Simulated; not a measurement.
## KSnSb, single run

Run with:

```bash
dft run input.yaml --threads 1 --pin off --max-ram 2560MiB --backend cpu --events-out ev --progress --plain --runs-dir out
```

The input file (plane waves):

```yaml
crystal:
  lattice:
    - [2.04394856, 3.61331053, -0.02487429]
    - [-2.10643955, 3.64938948, -0.00795399]
    - [-0.05111415, -0.05725628, 12.61023034]
  atoms:
    - { symbol: K, position: [0.23161, 0.456765, 0.712289], spin: 2.0 }
    - { symbol: K, position: [0.647658, 0.678061, 0.210751] }
    - { symbol: Sn, position: [0.072626, 0.974815, 0.005095] }
    - { symbol: Sn, position: [0.023702, 0.991674, 0.503391] }
    - { symbol: Sb, position: [0.363743, 0.302556, 0.380945] }
    - { symbol: Sb, position: [0.659676, 0.706254, 0.893637] }
kpoints:
  mp_grid: { grid: [5, 5, 2], shift: [0.5, 0.5, 0.5] }
scf:
  occupations: { method: fermi_dirac }
  max_iter: 100
hamiltonian:
  pseudopotentials: { kind: paw }
  xc: pbe
basis:
  ecutwfc: 420
output:
  forces: true
  stress: true
  eigenvalues: true
```

Origin of the cell: a known structure type with other elements, at an estimated volume, so it need not be a known compound.

Output:

```
Error: inconsistent input (magnetization.spin_polarized): false but per-atom `spin:`, `per_species`, `initial_magnetization`, `magnetic_field`, or `spin_locking` is set
```

**Question.** Why did it fail?

**Answer.** It holds a moment without spin polarisation: `magnetization` left out; `crystal.atoms[0].spin` typed as 2.0. The input was rejected before any iteration.

Run time: the run behind this (6 atoms in its input) lasted 0.02 s of wall time on one thread (processor not recorded). The program was a development build.
